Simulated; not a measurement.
An input:

```yaml
crystal:
  lattice:
    - [2.7616377865, 0.0, 0.0]
    - [-1.3808188933, 2.3916484792, 0.0]
    - [0.0, 0.0, 9.7053592423]
  atoms:
    - { symbol: W, position: [0.0, 0.0, 1.0] }
    - { symbol: W, position: [0.0, 0.0, 0.5] }
    - { symbol: W, position: [0.3333333333, 0.6666666667, 0.25] }
    - { symbol: W, position: [0.6666666667, 0.3333333333, 0.75] }
hamiltonian:
  xc: pbesol
  pseudopotentials:
    kind: paw
    paw:
      W: "pseudopotentials/W.paw"
basis:
  ecutwfc: 420
  fft_grid_basis: typed
kpoints:
  mp_grid: { grid: [17, 17, 5], shift: [0, 0, 0] }
magnetization:
  spin_polarized: false
scf:
  occupations: { method: fermi_dirac, width: 0.1 }
```

Terminal output

```
Warning: the record states the generating functional pbe (its physics header spells it `PBE`), which answers neither for hamiltonian.xc's functional nor for the pbesol family's — results may be inconsistent (PPs are generated against a specific XC)
Engine: dft, x86_64-unknown-linux-gnu
Pseudopotentials: kind: paw
Pseudopotential: W, paw, valence charge 14, recommended cutoff 420 eV (normal) 
Functional definition: PBEsol
  exchange = pbesol_x
  correlation = pbesol_c
Crystal: 4 atoms, lattice volume = 64.103 Å³
Basis set: ecut = 420 eV, 1251 PW (Γ)
Bands: 34, of which v1, the nominal top of the filled ones, is band 28 counted from 1 (27 counted from 0)
Symmetry: 24 space group operations
Space group: P63/mmc (ITA 194), of the structure as read, at distance tolerance 4.0e-5 Å
k-points: 99 of 1445
Non-local potential: W, projectors of the file, l = 0: 3, l = 1: 2, l = 2: 2, l = 3: 1
PAW form: soft (Blöchl's): semilocal exchange-correlation on the pseudo side does not see the compensation charge
PAW frozen core: W, regenerated for the run's functional, and the local potential with it (the file was generated under x = pbe(κ = 0.804, μ = 0.2195149727645171), c = pbe(β = 0.06672455060314922))
PAW one-centre angular grid: W, 590 points (default); XC on 64 Gauss nodes
Initial density: superposition of atomic densities (neutral atoms: chi_scale 0, normalization atom), corrected by the library's trained network
Initial wavefunctions: pseudopotential atomic-orbital guess
Functional: x = pbesol(κ = 0.804, μ = 0.12345679012345678), c = pbesol(β = 0.046)
SCF iter   1: F=—  HF=-41024.364135 eV  |F-HF|=—  |Δ(HF+E_count)|=         —  Δρ=6.13e-3  dr2=2.61e-2  ethr=1.77e-3  ⟨swp⟩=4.9  Hψ=13239  notcnv=0
SCF iter   2: F=—  HF=-41024.360206 eV  |F-HF|=—  |Δ(HF+E_count)|=   3.93e-3  Δρ=3.71e-3  dr2=9.11e-3  ethr=4.67e-5  ⟨swp⟩=1.0  Hψ=4158  notcnv=0
SCF iter   3: F=—  HF=-41024.357901 eV  |F-HF|=—  |Δ(HF+E_count)|=   2.30e-3  Δρ=4.79e-4  dr2=1.44e-4  ethr=1.63e-5  ⟨swp⟩=2.0  Hψ=4481  notcnv=0
SCF iter   4: F=—  HF=-41024.357864 eV  |F-HF|=—  |Δ(HF+E_count)|=   3.74e-5  Δρ=7.56e-5  dr2=1.93e-6  ethr=2.57e-7  ⟨swp⟩=2.0  Hψ=4383  notcnv=0
SCF iter   5: F=—  HF=-41024.357860 eV  |F-HF|=—  |Δ(HF+E_count)|=   3.90e-6  Δρ=1.32e-5  dr2=7.98e-8  ethr=3.45e-9  ⟨swp⟩=2.6  Hψ=5482  notcnv=0
SCF iter   6: F=-41024.357860 eV  HF=-41024.357860 eV  |F-HF|=4.58e-10  |Δ(HF+E_count)|=   1.37e-8  Δρ=2.05e-6  dr2=1.78e-9  ethr=1.43e-10  ⟨swp⟩=1.0  Hψ=8140  notcnv=0
SCF 1 converged in 6 iterations: F = -41024.357860 eV  dr2 = 1.78e-9
SCF converged after 6 iterations
Free energy (F): -41024.357860 eV
Harris-Foulkes:  -41024.357860 eV  (|F-HF|=4.58e-10)
Internal energy: -41024.225951 eV  (E = F + TS)
E sigma→0 (E₀):  -41024.291906 eV
Entropy (-TS):   -0.131908 eV (-32.977 meV/atom)
Fermi energy:    21.790322 eV
--- Per-component energies (eV) ---
  E_band       = -344.103231
  E_kinetic    = 1801.277579
  E_local      = -2452.111080  (includes V_loc(G=0)·N_el)
  E_nonlocal   = 14.246478
  E_hartree    = 877.404635
  E_xc         = -1060.170899
  E_vxc        = -953.669852  (∫ρ·V_xc dr)
  E_paw        = -33744.507714  (= ΣΔE_a)
  E_vpaw       = -508.655892  (= ΣTr[D̂ρ^β])
  E_aug_tail   = -0.000254  (compensation charges beyond the density's cutoff)
  E_ewald      = -6461.251864
  E_core_change = 0.887169  (= ΣΔE_core)
  E_smearing   = -0.131908  (= −TS)
  E_closure    = 0.000000  (closes the sum)
  Σ components = -41024.357860   (vs F -41024.357860, Δ=0.00e0)
```

Command:

```sh
dft run input.yaml --threads 2 --pin off --max-ram 5120MiB --backend cpu --events-out ev --progress --plain --runs-dir out
```

On 2 threads of Intel(R) Xeon(R) 6975P-C (Granite Rapids) (shared host) this took about 1.9 s of wall time and 3.5 s of CPU time.
